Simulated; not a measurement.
Trial structure of Si₃Br, not yet relaxed:

```
CELL_PARAMETERS angstrom
4.20181 0.00000 0.00000
0.00000 4.20181 0.00000
0.00000 0.00000 3.84048
ATOMIC_POSITIONS crystal
Si 0.00000 0.50000 0.50000
Si 0.50000 0.00000 0.50000
Si 0.50000 0.50000 0.00000
Br 0.00000 0.00000 0.00000
```

Level of theory: DFT PBE, scalar-relativistic, plane waves, PAW. Cutoff 420 eV; k points 4×4×4 on the computed 4-atom cell (Γ-centred); Gaussian smearing, width 0.10 eV; no spin polarisation.

Energies over the elements count from the elements' standard structures at the same level, with no fitted energy shifts. The references include crystalline Br.

**Question.** What does a single point on this coarse mesh give?

**Answer.** The pressure is 6.8 GPa (the mean over three directions, positive in compression), the largest force is 0.00 eV/Å (symmetry fixes the atoms), and the energy is +0.96 eV/atom against the elements. The shortest distance is 2.85 Å.

**Question.** Is it a good guess?

**Answer.** A rough one: relaxing gains about 0.23 eV/atom (the start's value is from the coarse mesh, so the gain is rough) in 16 ionic steps and ends at +0.73 eV/atom on the finer mesh. The symmetry stays P4/mmm (No. 123). The volume per atom grows by 7.6 %, from 17.0 to 18.2 Å³. The shortest distance goes from 2.85 Å (Si–Br and Si–Si) to 2.88 Å (Si–Br and Si–Si). The ratio c/a of the conventional cell changes by a factor of 0.69. Conventional cell: a = 4.869 Å, c = 3.077 Å. Around Si on a site of symmetry mmm lie 4 Br at 2.88 Å, 4 Si at 2.88 Å, 2 Si at 3.08 Å and 4 Si at 3.44 Å; around Si on a site of symmetry 4/mmm lie 8 Si at 2.88 Å, 2 Si at 3.08 Å and 4 Br at 3.44 Å; Br has 8 Si at 2.88 Å, 2 Br at 3.08 Å and 4 Si at 3.44 Å.

The last run used a 10×10×16 mesh (in the run's order of axes) for its 4-atom cell and Gaussian smearing of 0.10 eV. An odd number of electrons in the primitive cell allows no gap without spin; a larger cell or a magnetic state could open one. The cell is a metal run without spin; a magnetic state may lie lower. The reference form of Br is held partly by dispersion forces, which this level lacks. The relaxation can't lower the symmetry of the start, and the grade says only how near the guess is to its own end. Symmetry constrained the relaxation, so the result can be a saddle point. Another cell of Si3Br relaxed alike, in P-6m2, lies 0.35 eV/atom lower, so this cell isn't the stable form at this level.

Wall time of the runs with 4 atoms in the input, where recorded: PBE single point, 0.99 s; PBE cell relaxation (4 runs), 3.3 to 35 s each. They ran on one thread of Intel Xeon 6975P-C (Granite Rapids). Launch command: `dft run input.yaml --threads 1 --pin off --max-ram 2560MiB --backend cpu --events-out ev --progress --plain --runs-dir out`. This isn't a like-for-like benchmark. The hosts were shared, so the times are rough. The program was a development build.
